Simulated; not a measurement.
# SrHfN2 (ordering on rocksalt) by several functionals

All numbers come from an electronic-structure code. No magnetic order. The prototype was imposed, so other structures may be more stable.

The cell is SrHfN2, ordered on the rocksalt lattice (R-3m) with 8 atoms a cell (it has left that coordination); cell and atoms were relaxed with r2SCAN. Space group R-3m (No. 166), trigonal; a = 3.360 Å, c = 36.285 Å in the conventional setting, 14.78 Å³ an atom. Sr is surrounded by 3 N at 2.43 Å; Hf is surrounded by 6 N at 2.15–2.39 Å; N is surrounded by 6 Sr at 2.43 Å; N is surrounded by 3 Hf at 2.15 Å; N is surrounded by 6 Hf at 2.39 Å.

Band edges at fixed r2SCAN geometry:
```tsv
level	k mesh	gap (eV)	kind	edges	least direct gap (eV)
PBE+SOC	8×8×8	0.27	indirect	(0.406, 0.406, -3/8) → F	0.34
r2SCAN	8×8×8	0.42	indirect	(0.406, 0.406, -3/8) → F	0.48
HSE06	6×6×6	0.94	indirect	(0.406, 0.406, -3/8) → F	1.02
PBE0	6×6×6	1.62	indirect	(0.406, 0.406, -3/8) → F	1.70
```
PBE+SOC: smearing of 0.02 eV; the others have fixed occupations.
Wave cutoffs: 420 eV, 500 eV (r2SCAN).
Points off the special ones are mesh points or PBE's searched band edges, reused at the other levels. PBE's own run along the path (0.27 eV) came before the search for the edges and missed one, so it isn't listed.

With HSE06 the valence top lies at k = (0.406, 0.406, -3/8) and the conduction bottom at F, 0.94 eV higher; the smallest vertical gap, at F, is 1.02 eV.

All these functionals give a gap of the same kind, indirect.

Only the levels marked +SOC include spin-orbit coupling.

Coordinates of k points refer to the reciprocal vectors of the primitive cell of the runs.

Time and hardware: 7 timed runs behind this (inputs of 8 atoms) needed 13 s to 4 min of wall time each (median 1.8 min), on 2 threads of AMD EPYC 7R13 (Zen 3), plus one NVIDIA H100 GPU for 3 of the runs. Of these: PBE band structure, 13 s on 2 threads; r2SCAN relaxation, 1.8 min on 2 threads; PBE relaxation, 2 min on 2 threads; HSE06 single point, 4 min on one NVIDIA H100 GPU, with 2 threads. The times give a sense of scale, and aren't a controlled comparison. The hosts were shared with other jobs. The program was a development build.
